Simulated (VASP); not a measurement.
# S (Fd-3m) in VASP: electric field gradients with r2SCAN

Aim: the electric field gradients of S with r2SCAN.

All numbers are computed with VASP 6.6.1; they aren't measurements. Logs are shortened: lines on timing, memory, paths and dates and some standing lists are left out, and cuts for length are marked.

### 1 The crystal as given

It takes space group Fd-3m (No. 227, cubic). The conventional cell has a = 5.792 Å, b = 5.792 Å, c = 5.792 Å, α = 90.00°, β = 90.00°, γ = 90.00°. Around S (site symmetry -43m) lie 4 S at 2.51 Å.

This isn't the form of S at room conditions, which is orthorhombic, of S8 rings.

### 2 Electric field gradients, r2SCAN

Input file POSCAR:

```
S
1.0
    0.0000000000      2.8960981135      2.8960981135
    2.8960981135      0.0000000000      2.8960981135
    2.8960981135      2.8960981135      0.0000000000
S
2
Direct
    0.0000000000      0.0000000000      0.0000000000
    0.2500000000      0.2500000000      0.2500000000
```

Input file INCAR.step1:

```
SYSTEM = S
PREC = Accurate
ENCUT = 520
ISMEAR = -1
SIGMA = 0.05
LREAL = .False.
LASPH = .True.
NELM = 100
NBANDS = 13
GGA = PE
ALGO = Normal
EDIFF = 1E-4
LWAVE = .True.
LCHARG = .False.
```

Input file INCAR.step2:

```
SYSTEM = S
PREC = Accurate
ENCUT = 520
EDIFF = 1E-8
ISMEAR = -1
SIGMA = 0.05
LREAL = .False.
LASPH = .True.
NELM = 100
ALGO = Normal
ISIF = 2
LWAVE = .False.
LCHARG = .False.
METAGGA = R2SCAN
LMIXTAU = .True.
LEFG = .True.
NBANDS = 13
ISTART = 1
```

Input file KPOINTS:

```
Automatic mesh
0
Gamma
  12 12 12
  0 0 0
```

Potentials or basis: VASP PAW PBE potentials, release 64 (S).

Launch:

```
> cat potpaw_PBE.64/S/POTCAR > POTCAR
> cp INCAR.step1 INCAR
> mpirun -np 1 vasp_std > vasp.out
> cp INCAR.step2 INCAR
> mpirun -np 1 vasp_std > vasp.out
```

OUTCAR:

```text
SYSTEM = S
   PREC = Accurate
   ENCUT = 520
   EDIFF = 1E-8
   ISMEAR = -1
   LREAL = .False.
   LASPH = .True.
   NELM = 100
   ISIF = 2
   METAGGA = R2SCAN
   ISTART = 1

 ion  position               nearest neighbor table
   1  0.000  0.000  0.000-   2 2.51   2 2.51   2 2.51   2 2.51
   2  0.250  0.250  0.250-   1 2.51   1 2.51   1 2.51   1 2.51

  LATTYP: Found a face centered cubic cell.
 ALAT       =     5.7921962270

  Lattice vectors:

 A1 = (   0.0000000000,   2.8960981135,   2.8960981135)
 A2 = (   2.8960981135,   0.0000000000,   2.8960981135)
 A3 = (   2.8960981135,   2.8960981135,   0.0000000000)

Analysis of symmetry for initial positions (statically):
=====================================================================
 Subroutine PRICEL returns:
 Original cell was already a primitive cell.

 Routine SETGRP: Setting up the symmetry group for a
 face centered cubic supercell.

 Subroutine GETGRP returns: Found 48 space group operations
 (whereof 24 operations were pure point group operations)
 out of a pool of 48 trial point group operations.

The static configuration has the point symmetry T_d .
 The point group associated with its full space group is O_h .

Analysis of symmetry for dynamics (positions and initial velocities):
=====================================================================
 Subroutine PRICEL returns:
 Original cell was already a primitive cell.

 Routine SETGRP: Setting up the symmetry group for a
 face centered cubic supercell.

 Subroutine GETGRP returns: Found 48 space group operations
 (whereof 24 operations were pure point group operations)
 out of a pool of 48 trial point group operations.

The dynamic configuration has the point symmetry T_d .
 The point group associated with its full space group is O_h .

 Subroutine INISYM returns: Found 48 space group operations
 (whereof 24 operations are pure point group operations),
 and found     1 'primitive' translations

----------------------------------------------------------------------------------------

                                     Primitive cell

  volume of cell :      48.5814

  direct lattice vectors                    reciprocal lattice vectors
     0.000000000  2.896098113  2.896098113    -0.172646085  0.172646085  0.172646085
     2.896098113  0.000000000  2.896098113     0.172646085 -0.172646085  0.172646085
     2.896098113  2.896098113  0.000000000     0.172646085  0.172646085 -0.172646085

  length of vectors
     4.095701230  4.095701230  4.095701230     0.299031790  0.299031790  0.299031790

  position of ions in fractional coordinates (direct lattice)
     0.000000000  0.000000000  0.000000000
     0.250000000  0.250000000  0.250000000

  ion indices of the primitive-cell ions
   primitive index   ion index
                 1           1
                 2           2

----------------------------------------------------------------------------------------

 KPOINTS: Automatic mesh

Automatic generation of k-mesh.
 Grid dimensions read from file:
 generate k-points for:   12   12   12

 Generating k-lattice:

  Cartesian coordinates                     Fractional coordinates (reciprocal lattice)
    -0.014387174  0.014387174  0.014387174     0.083333333  0.000000000  0.000000000
     0.014387174 -0.014387174  0.014387174     0.000000000  0.083333333  0.000000000
     0.014387174  0.014387174 -0.014387174     0.000000000  0.000000000  0.083333333

  Length of vectors
     0.024919316  0.024919316  0.024919316

  Shift w.r.t. Gamma in fractional coordinates (k-lattice)
     0.000000000  0.000000000  0.000000000

 Subroutine IBZKPT returns following result:
 ===========================================

 Found     72 irreducible k-points:

 Following reciprocal coordinates:
            Coordinates               Weight
  0.000000  0.000000  0.000000      1.000000
  0.083333  0.000000  0.000000      8.000000
  0.166667  0.000000  0.000000      8.000000
  0.250000  0.000000  0.000000      8.000000
  0.333333  0.000000  0.000000      8.000000
  0.416667  0.000000  0.000000      8.000000
[... 16 lines left out ...]
  0.500000  0.166667  0.000000     24.000000
 -0.416667  0.166667  0.000000     24.000000
 [... further k-points ...]
   k-points           NKPTS =     72   k-points in BZ     NKDIM =     72   number of bands    NBANDS=     13
   number of dos      NEDOS =    301   number of ions     NIONS =      2
   total plane-waves  NPLWV =  27000
   dimension x,y,z NGX =    30 NGY =   30 NGZ =   30
   dimension x,y,z NGXF=    60 NGYF=   60 NGZF=   60
   ions per type =               2
   NGX,Y,Z   is equivalent  to a cutoff of  12.18, 12.18, 12.18 a.u.
   NGXF,Y,Z  is equivalent  to a cutoff of  24.35, 24.35, 24.35 a.u.
 SYSTEM =  S
   PREC   = accura    normal or accurate (medium, high low for compatibility)
   ISTART =      1    job   : 0-new  1-cont  2-samecut
   ICHARG =      0    charge: 1-file 2-atom 10-const
   ISPIN  =      1    spin polarized calculation?
   LNONCOLLINEAR =      F non collinear calculations
   LSORBIT =      F    spin-orbit coupling
   LASPH  =      T    aspherical Exc in radial PAW
   ENCUT  =  520.0 eV  38.22 Ry    6.18 a.u.   7.62  7.62  7.62*2*pi/ulx,y,z
   NELM   =    100;   NELMIN=  2; NELMDL=  0     # of ELM steps
   EDIFF  = 0.1E-07   stopping-criterion for ELM
   LREAL  =      F    real-space projection
   EDIFFG = 0.1E-06   stopping-criterion for IOM
   NSW    =      0    number of steps for IOM
   IBRION =     -1    ionic relax: 0-MD 1-quasi-New 2-CG
   NFREE  =      0    steps in history (QN), initial steepest desc. (CG)
   ISIF   =      2    stress and relaxation
   ISYM   =      2    0-nonsym 1-usesym 2-fastsym
   POTIM  = 0.5000    time-step for ionic-motion
   TEBEG  =    0.0;   TEEND  =   0.0 temperature during run
   PSTRESS=    0.0 pullay stress
   NELECT =      12.0000    total number of electrons
   NUPDOWN=      -1.0000    fix difference up-down
   EMIN   =  10.00;   EMAX   =-10.00  energy-range for DOS
   EFERMI =   0.00;   METHOD = LEGACY
   ISMEAR =    -1;   SIGMA  =   0.05  broadening in eV -4-tet -1-fermi 0-gaus
   EFERMI_NEDOS =   21; number of points for ismear=-14 and -15
   IALGO  =     38    algorithm
   IMIX   =      4    mixing-type and parameters
     AMIX     =   0.40;   BMIX     =  1.00
     AMIX_MAG =   1.60;   BMIX_MAG =  1.00
  volume/ion in A,a.u.               =      24.29       163.92
  Fermi-wavevector in a.u.,A,eV,Ry     =   1.027177  1.941083 14.355408  1.055093
  Thomas-Fermi vector in A             =   2.161108
   LORBIT       =      0    0 simple, 1 ext, 2 COOP (PROOUT), +10 PAW based schemes
   METAGGA = R2SCAN    functional components
   LHFCALC =     F    Hartree Fock is set to
   AEXX    =    0.0000 exact exchange contribution
   IVDW    =     0    specifies the selected vdW correction
   LEPSILON=     F    determine dielectric tensor
   LRPA    =     F    only Hartree local field effects (RPA)
 non-spin polarized calculation
  energy-cutoff  :      520.00
  volume of cell :       48.58
 maximum number of plane-waves:      1323
   NGX = 15   NGY = 15   NGZ = 15

 number of electron      11.9999997 magnetization

 Free energy of the ion-electron system (eV)
  ---------------------------------------------------
  ext. energy  EPLUGINS =         0.00000000
  ---------------------------------------------------
  free energy    TOTEN  =       -13.73007085 eV

  energy without entropy =      -13.71349822  energy(sigma->0) =      -13.72178454

 E-fermi :   3.2963     XC(G=0):  -9.2626

 val. band max:        3.2717865767   @ k =  -0.3333   0.2500   0.0833
 cond. band min:       3.3071200619   @ k =  -0.3333   0.3333   0.0000
 fundamental gap:      0.0353334852
 Fermi energy:         3.2963433908

 k-point     1 :       0.0000    0.0000    0.0000
  band No.  band energies     occupation
      1     -13.2542      2.00000
      2      -6.1794      2.00000
      3      -0.7698      2.00000
      4      -0.7698      2.00000
      5      -0.7698      2.00000
      6       2.3192      2.00000
      7       2.3192      2.00000
      8       2.3192      2.00000
      9       9.2016      0.00000
     10      11.6167      0.00000
     11      11.6167      0.00000
     12      14.3372      0.00000
     13      14.3372      0.00000

 k-point     2 :       0.0833    0.0000    0.0000
  band No.  band energies     occupation
      1     -13.1949      2.00000
      2      -6.3809      2.00000
      3      -0.8436      2.00000
      4      -0.8436      2.00000
      5      -0.7439      2.00000
      6       2.4300      2.00000
      7       2.4300      2.00000
      8       2.4397      2.00000
      9       9.4306      0.00000
     10      11.4304      0.00000
     11      11.4304      0.00000
     12      14.1403      0.00000
     13      14.7538      0.00000

 k-point     3 :       0.1667    0.0000    0.0000
  band No.  band energies     occupation
      1     -13.0213      2.00000
      2      -6.9045      2.00000
      3      -1.0230      2.00000
      4      -1.0230      2.00000
      5      -0.7417      2.00000
      6       2.7061      1.99999
      7       2.7061      1.99999
      8       2.8427      1.99977
      9       9.9967      0.00000
     10      11.1471      0.00000
     11      11.1471      0.00000
     12      13.8181      0.00000
     13      15.6771      0.00000
[... 305 lines left out ...]
 k-point    23 :       0.5000    0.1667    0.0000
  band No.  band energies     occupation
      1     -11.8031      2.00000
      2      -9.2379      2.00000
      3      -2.5045      2.00000
      4      -1.8354      2.00000
      5       0.2453      2.00000
      6       3.1749      1.83809
      7       4.1000      0.00000
      8       5.0689      0.00000
      9      10.1361      0.00000
     10      11.1858      0.00000
     11      12.4830      0.00000
     12      13.7960      0.00000
     13      14.2243      0.00000

 k-point    24 :      -0.4167    0.1667    0.0000
  band No.  band energies     occupation
      1     -11.7590      2.00000
      2      -9.3010      2.00000
      3      -2.5979      2.00000
      4      -1.7477      2.00000
      5       0.1902      2.00000
      6       3.4365      0.11434
      7       3.9534      0.00000
      8       5.1119      0.00000
      9      10.0396      0.00000
     10      11.6025      0.00000
     11      11.7188      0.00000
     12      13.7730      0.00000
     13      15.1523      0.00000

 [... further k-points ...]

------------------------ aborting loop because EDIFF is reached ----------------------------------------

  FORCE on cell =-STRESS in cart. coord.  units (eV):
  Direction    XX          YY          ZZ          XY          YZ          ZX
  --------------------------------------------------------------------------------------
  -------------------------------------------------------------------------------------
  Total       -0.2695908     -0.2695908     -0.2695908      0.0000000      0.0000000      0.0000000
  in kB       -8.8909036     -8.8909036     -8.8909036      0.0000000      0.0000000      0.0000000
  external PRESSURE =      -8.8909036 kB  Pullay stress =       0.0000000 kB

 VOLUME and BASIS-vectors are now :
 -----------------------------------------------------------------------------
  energy-cutoff  :      520.00
  volume of cell :       48.58
      direct lattice vectors                 reciprocal lattice vectors
     0.000000000  2.896098113  2.896098113    -0.172646085  0.172646085  0.172646085
     2.896098113  0.000000000  2.896098113     0.172646085 -0.172646085  0.172646085
     2.896098113  2.896098113  0.000000000     0.172646085  0.172646085 -0.172646085

 POSITION                                       TOTAL-FORCE (eV/Angst)
 -----------------------------------------------------------------------------------
      0.00000      0.00000      0.00000         0.000000      0.000000     -0.000000
      1.44805      1.44805      1.44805        -0.000000     -0.000000      0.000000
 -----------------------------------------------------------------------------------
    total drift:                                0.000000     -0.000000      0.000000

  FREE ENERGIE OF THE ION-ELECTRON SYSTEM (eV)
  ---------------------------------------------------
  free  energy   TOTEN  =       -13.7300708482 eV

  energy  without entropy=      -13.7134982241  energy(sigma->0) =      -13.72178454

 Electric field gradients (V/A^2)
---------------------------------------------------------------------
 ion       V_xx      V_yy      V_zz      V_xy      V_xz      V_yz
---------------------------------------------------------------------
   1       0.000    -0.000    -0.000    -0.000    -0.000    -0.000
   2      -0.000    -0.000    -0.000    -0.000    -0.000    -0.000
---------------------------------------------------------------------

 Electric field gradients after diagonalization (V/A^2)
 (convention: |V_zz| > |V_xx| > |V_yy|)
----------------------------------------------------------------------
 ion       V_xx      V_yy      V_zz     asymmetry (V_yy - V_xx)/ V_zz
----------------------------------------------------------------------
   1       0.000     0.000    -0.000       0.000
   2       0.000     0.000    -0.000       0.000
----------------------------------------------------------------------

           NMR quadrupolar parameters

 Cq : quadrupolar parameter    Cq=e*Q*V_zz/h
 eta: asymmetry parameters     (V_yy - V_xx)/ V_zz
 Q  : nuclear electric quadrupole moment in mb (millibarn)
----------------------------------------------------------------------
 ion       Cq(MHz)       eta       Q (mb)
----------------------------------------------------------------------
   1      -0.000       0.000       1.000
   2      -0.000       0.000       1.000
----------------------------------------------------------------------
```

It took 2.1 min on 1 thread of Intel Xeon Platinum 8375C at 2.90GHz (Ice Lake), shared host; peak memory 0.18 GiB.

Results:

| Quantity | Value |
| --- | --- |
| Free energy | -13.7301 eV |
| Pressure | -0.9 GPa |
| Band gap on the k mesh | none (metal or under the smearing width) |

Electric field gradients, principal values (V/Å²):
```
atom    Vxx    Vyy    Vzz
 1 S  0.000  0.000  0.000
 2 S  0.000  0.000  0.000
```

Caveat: the PAW data sets were made with another functional, which shifts forces and pressure a little.
